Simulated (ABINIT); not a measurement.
# TiSe (P1) in ABINIT: convergence with pawecutdg

Aim: find how far pawecutdg must go before the results for TiSe settle, at PBE. This setting moves, with any that are tied to it; all else stays.

All numbers are computed with ABINIT 10.8.3 (patched build); they aren't measurements. Logs are shortened: lines on timing, memory, paths and dates and some standing lists are left out, and cuts for length are marked. The log counts tension as positive stress, the text compression.

## (1) The cell of the first run

The typed cell holds 2 atoms: a = 3.403 Å, b = 3.403 Å, c = 3.403 Å, α = 90.00°, β = 90.00°, γ = 90.00°.

The cell comes from a database or a generator and needn't be the stable form of this composition.

The cell isn't the ideal one: atoms moved at random, drawn with an rms of 0.05 Å.

## (2) With pawecutdg 15.5

Contents of run.abi:

```
# Pseudopotentials
pp_dirpath "./"
pseudos "Ti.GGA_PBE-JTH.xml, Se.GGA_PBE-JTH.xml"

# Structure
acell 3.40340081 3.40340081 3.40340081 Angstrom
rprim
     1.0000000000     0.0000000000     0.0000000000
     0.0000000000     1.0000000000     0.0000000000
     0.0000000000     0.0000000000     1.0000000000
ntypat 2
znucl 22 34
natom 2
typat 1 2
xred
     0.0096710000     0.0020600000    -0.0027500000
     0.4878210000     0.5017020000     0.5002730000
chkprim 0
chksymtnons 0
tolsym 1.0e-6

# Plane-wave basis
ecut 15.0
pawecutdg 15.5
pawxcdev 0

# k points
kptopt 1
ngkpt 8 8 8
nshiftk 1
shiftk 0.0 0.0 0.0

# Exchange and correlation
ixc 11

# Bands and occupations
nband 13
occopt 7
tsmear 0.00183747

# SCF cycle
nstep 100
tolvrs 1.0e-9

# Output
iomode 3
prtwf 0
prtden 0
prteig 0
prtebands 0
```

Potentials or basis: JTH PAW PBE v2.0.

On the command line:

```bash
abinit run.abi > log 2>&1
```

Wall time 52 s (1 thread of Arm Neoverse V2, shared host); peak memory 0.17 GiB.

Results (log left out):

```yaml
Free_energy: -1857.9611 eV
Pressure: -13.7 GPa
Largest_force: 0.017 eV/Å
Band_gap_on_the_k_mesh: none (metal or under the smearing width)
Valence_electrons_inside_the_program's_atomic_spheres: Ti 9.98; Se 3.92
```

## (3) With pawecutdg 18

run.abi, as its differences from that of step 2:

```diff
@@ -23,3 +23,3 @@
 ecut 15.0
-pawecutdg 15.5
+pawecutdg 18.0
 pawxcdev 0
```

Potentials or basis: JTH PAW PBE v2.0.

On the command line:

```bash
abinit run.abi > log 2>&1
```

It took 52 s on 1 thread of Arm Neoverse V2, shared host; peak memory 0.17 GiB.

Results (log left out):

```yaml
Free_energy: -1857.9486 eV
Pressure: -13.9 GPa
Largest_force: 0.033 eV/Å
Band_gap_on_the_k_mesh: none (metal or under the smearing width)
Valence_electrons_inside_the_program's_atomic_spheres: Ti 9.98; Se 3.92
```

## (4) With pawecutdg 22.5

run.abi, as its differences from that of step 3:

```diff
@@ -23,3 +23,3 @@
 ecut 15.0
-pawecutdg 18.0
+pawecutdg 22.5
 pawxcdev 0
```

On the command line:

```bash
abinit run.abi > log 2>&1
```

Run time: 52 s. Hardware: 1 thread of Arm Neoverse V2, shared host; peak memory 0.17 GiB.

It converged, with:

```
Free energy                                           : -1857.9557 eV
Pressure                                              : -14.1 GPa
Largest force                                         : 0.023 eV/Å
Band gap on the k mesh                                : none (metal or under the smearing width)
Valence electrons inside the program's atomic spheres : Ti 9.97; Se 3.93
```

## (5) With pawecutdg 27

run.abi, as its differences from that of step 4:

```diff
@@ -23,3 +23,3 @@
 ecut 15.0
-pawecutdg 22.5
+pawecutdg 27.0
 pawxcdev 0
```

On the command line:

```bash
abinit run.abi > log 2>&1
```

Run time: 52 s. Hardware: 1 thread of Arm Neoverse V2, shared host; peak memory 0.17 GiB.

Results (log left out):

- Free energy: -1857.9551 eV
- Pressure: -13.9 GPa
- Largest force: 0.022 eV/Å
- Band gap on the k mesh: none (metal or under the smearing width)
- Valence electrons inside the program's atomic spheres: Ti 9.98; Se 3.92

## (6) With pawecutdg 33

run.abi, as its differences from that of step 5:

```diff
@@ -23,3 +23,3 @@
 ecut 15.0
-pawecutdg 27.0
+pawecutdg 33.0
 pawxcdev 0
```

Potentials or basis: JTH PAW PBE v2.0.

On the command line:

```bash
abinit run.abi > log 2>&1
```

Wall time 52 s (1 thread of Arm Neoverse V2, shared host); peak memory 0.18 GiB.

Results (log left out):

| Item | Value |
| --- | --- |
| Free energy | -1857.9534 eV |
| Pressure | -14.0 GPa |
| Largest force | 0.028 eV/Å |
| Band gap on the k mesh | none (metal or under the smearing width) |
| Valence electrons inside the program's atomic spheres | Ti 9.97; Se 3.92 |

## (7) With pawecutdg 40.5

run.abi, as its differences from that of step 6:

```diff
@@ -23,3 +23,3 @@
 ecut 15.0
-pawecutdg 33.0
+pawecutdg 40.5
 pawxcdev 0
```

On the command line:

```bash
abinit run.abi > log 2>&1
```

It took 56 s on 1 thread of Arm Neoverse V2, shared host; peak memory 0.18 GiB.

Results (log left out):

```
Free energy                                           : -1857.9546 eV
Pressure                                              : -14.0 GPa
Largest force                                         : 0.026 eV/Å
Band gap on the k mesh                                : none (metal or under the smearing width)
Valence electrons inside the program's atomic spheres : Ti 9.98; Se 3.92
```

## (8) With pawecutdg 49.5

run.abi, as its differences from that of step 7:

```diff
@@ -23,3 +23,3 @@
 ecut 15.0
-pawecutdg 40.5
+pawecutdg 49.5
 pawxcdev 0
```

Potentials or basis: JTH PAW PBE v2.0.

On the command line:

```bash
abinit run.abi > log 2>&1
```

run.abo:

```text
.Version 10.8.3 of ABINIT
 Symmetries : space group P1 (#  1); Bravais aP (primitive triclinic)
================================================================================
 Values of the parameters that define the memory need of the present run
     intxc =       0    ionmov =       0      iscf =      17    lmnmax =      18
     lnmax =       6     mgfft =      24  mpssoang =       3    mqgrid =    3001
     natom =       2  nloc_mem =       2    nspden =       1   nspinor =       1
    nsppol =       1      nsym =       1    n1xccc =       1    ntypat =       2
    occopt =       7   xclevel =       2
       mpw =         748          nfft =       13824          nkpt =         260
 PAW method is used; the additional fine FFT grid is defined by:
   mgfftf=        45    nfftf =     91125
================================================================================
================================================================================

--------------------------------------------------------------------------------
------------- Echo of variables that govern the present computation ------------
--------------------------------------------------------------------------------
 -outvars: echo values of preprocessed input variables --------
            acell      6.4314954276E+00  6.4314954276E+00  6.4314954276E+00 Bohr
              amu      4.78800000E+01  7.89600000E+01
          chkprim           0
      chksymtnons           0
             ecut      1.50000000E+01 Hartree
                       outvar_i_n : Printing only first  50 k-points.
              ixc          11
                       outvar_i_n : Printing only first  50 k-points.
         kptrlatt        8    0    0      0    8    0      0    0    8
          kptrlen      5.14519634E+01
            natom           2
            nband          13
            ngfft          24      24      24
          ngfftdg          45      45      45
             nkpt         260
            nstep         100
             nsym           1
           ntypat           2
                       prtocc : prtvol=0, do not print more k-points.
           occopt           7
        pawecutdg      4.95000000E+01 Hartree
         pawxcdev           0
           prtden           0
        prtebands           0
           prteig           0
            prtwf           0
          spgroup           1
           tolsym      1.00000000E-06
           tolvrs      1.00000000E-09
           tsmear      1.83747000E-03 Hartree
            typat      1  2
           useylm           1
                       outvars : Printing only first  50 k-points.
           xangst      3.2914289234E-02  7.0110056686E-03 -9.3593522275E-03
                       1.6602503865E+00  1.7074929932E+00  1.7026295334E+00
            xcart      6.2198992280E-02  1.3248880581E-02 -1.7686612426E-02
                       3.1374185310E+00  3.2266941190E+00  3.2175035120E+00
             xred      9.6710000000E-03  2.0600000000E-03 -2.7500000000E-03
                       4.8782100000E-01  5.0170200000E-01  5.0027300000E-01
            znucl       22.00000   34.00000

[... 120 lines left out ...]

 ----iterations are completed or convergence reached----

 Mean square residual over all n,k,spin=   51.039E-09; max=  87.449E-06
 reduced coordinates (array xred) for    2 atoms
       0.009671000000      0.002060000000     -0.002750000000
       0.487821000000      0.501702000000      0.500273000000
 rms dE/dt=  1.9670E-03; max dE/dt=  3.3773E-03; dE/dt below (all hartree)
    1      -0.003378845819     -0.000057866452      0.000444924748
    2       0.003377273104      0.000053057436     -0.000432087369

 cartesian coordinates (angstrom) at end:
    1      0.03291428923351     0.00701100566860    -0.00935935222750
    2      1.66025038653501     1.70749299317862     1.70262953342113

 cartesian forces (hartree/bohr) at end:
    1      0.00052523701517     0.00000862349114    -0.00006818104178
    2     -0.00052523701517    -0.00000862349114     0.00006818104178
 frms,max,avg= 3.0583053E-04 5.2523702E-04   1.223E-07  3.739E-07 -9.980E-07 h/b

 cartesian forces (eV/Angstrom) at end:
    1      0.02700877325324     0.00044343774355    -0.00350601013343
    2     -0.02700877325324    -0.00044343774355     0.00350601013343
 frms,max,avg= 1.5726438E-02 2.7008773E-02   6.287E-06  1.922E-05 -5.132E-05 e/A
 length scales=  6.431495427593  6.431495427593  6.431495427593 bohr
              =  3.403400810000  3.403400810000  3.403400810000 angstroms
 Fermi (or HOMO) energy (hartree) =   0.18781   Average Vxc (hartree)=  -0.39486
 Eigenvalues (hartree) for nkpt= 260  k points:
 kpt#   1, nband= 13, wtk=  0.00195, kpt=  0.0000  0.0000  0.0000 (reduced coord)
  -1.93335   -1.05902   -1.05897   -1.05896   -0.35663    0.12072    0.12520    0.12529
   0.13780    0.14329    0.22460    0.22501    0.22502
      occupation numbers for kpt#   1
   2.00000    2.00000    2.00000    2.00000    2.00000    2.00000    2.00000    2.00000
   2.00000    2.00000    0.00000    0.00000    0.00000
 prteigrs : prtvol=0 or 1, do not print more k-points.

--- !EnergyTerms
iteration_state     : {dtset: 1, }
comment             : Components of total free energy in Hartree
kinetic             :  1.10754099496993E+01
hartree             :  1.47197506608027E+01
xc                  : -9.50595224959062E+00
Ewald energy        : -4.86703087287387E+01
psp_core            :  3.83569744237287E+00
local_psp           : -4.29201865811713E+01
PAW spherical_terms :  3.18708164156681E+00
internal            : -6.82785078650589E+01
'-kT*entropy'       : -4.09526108001860E-05
total_energy        : -6.82785488176697E+01
total_energy_eV     : -1.85795396419268E+03
...

--- !EnergyTermsDC
iteration_state     : {dtset: 1, }
comment             : '"Double-counting" decomposition of free energy'
band_energy         : -1.02594397659884E+01
Ewald energy        : -4.86703087287387E+01
psp_core            :  3.83569744237287E+00
xc_dc               : -1.70882164091924E+01
PAW spherical_terms :  3.90375960873723E+00
internal            : -6.82785078528094E+01
'-kT*entropy'       : -4.09526108001860E-05
total_energy_dc     : -6.82785488054202E+01
total_energy_dc_eV  : -1.85795396385935E+03
...

--- !EnergyTermsWithPAWCore
iteration_state     : {dtset: 1, }
comment             : 'Components of total free energy, including PAW core contributions'
Total energy        : -3.28395224864691E+03
Total energy DC     : -3.28395224863466E+03
Total energy (eV)   : -8.93608930512888E+04
Total energy DC (eV): -8.93608930509555E+04
...

 Cartesian components of stress tensor (hartree/bohr^3)
  sigma(1 1)=  4.71878783E-04  sigma(3 2)=  3.35842697E-08
  sigma(2 2)=  4.78127232E-04  sigma(3 1)=  1.99302044E-06
  sigma(3 3)=  4.77995167E-04  sigma(2 1)= -2.35588939E-07

-Cartesian components of stress tensor (GPa)         [Pressure= -1.4004E+01 GPa]
- sigma(1 1)=  1.38831531E+01  sigma(3 2)=  9.88083327E-04
- sigma(2 2)=  1.40669888E+01  sigma(3 1)=  5.86366859E-02
- sigma(3 3)=  1.40631033E+01  sigma(2 1)= -6.93126588E-03

== END DATASET(S) ==============================================================
================================================================================

 -outvars: echo values of variables after computation  --------
            acell      6.4314954276E+00  6.4314954276E+00  6.4314954276E+00 Bohr
           etotal     -6.8278548805E+01
            fcart      5.2523701517E-04  8.6234911394E-06 -6.8181041781E-05
                      -5.2523701517E-04 -8.6234911394E-06  6.8181041781E-05
           strten      4.7187878279E-04  4.7812723244E-04  4.7799516657E-04
                       3.3584269671E-08  1.9930204432E-06 -2.3558893874E-07
           xangst      3.2914289234E-02  7.0110056686E-03 -9.3593522275E-03
                       1.6602503865E+00  1.7074929932E+00  1.7026295334E+00
             xred      9.6710000000E-03  2.0600000000E-03 -2.7500000000E-03
                       4.8782100000E-01  5.0170200000E-01  5.0027300000E-01
 Calculation completed.
```

It took 56 s on 1 thread of Arm Neoverse V2, shared host; peak memory 0.19 GiB.

What came out:

* Free energy: -1857.9540 eV
* Pressure: -14.0 GPa
* Largest force: 0.027 eV/Å
* Band gap on the k mesh: none (metal or under the smearing width)
* Valence electrons inside the program's atomic spheres: Ti 9.98; Se 3.92

## (9) Summary

```
pawecutdg  energy less the tightest run, at zero smearing (meV/atom)  pressure (GPa)  largest force (eV/Å)  SCF cycles  CPU time (s)  peak memory (GiB)
     15.5                                                      -3.56          -13.72                 0.017          11            51               0.17
       18                                                       2.69          -13.90                 0.033          11            52               0.17
     22.5                                                      -0.89          -14.09                 0.023          11            52               0.17
       27                                                      -0.56          -13.88                 0.022          11            52               0.17
       33                                                       0.30          -14.03                 0.028          11            52               0.18
     40.5                                                      -0.34          -14.01                 0.026          12            56               0.18
     49.5                                                       0.00          -14.00                 0.027          12            56               0.19
```

Against the tightest run, the energy stays within 1 meV/atom from 22.5 on; the pressure stays within 0.1 GPa from 33 on; the largest force stays within 0.005 eV/Å from 33 on. The tightest run that finished is the yardstick and may itself not be fully converged.
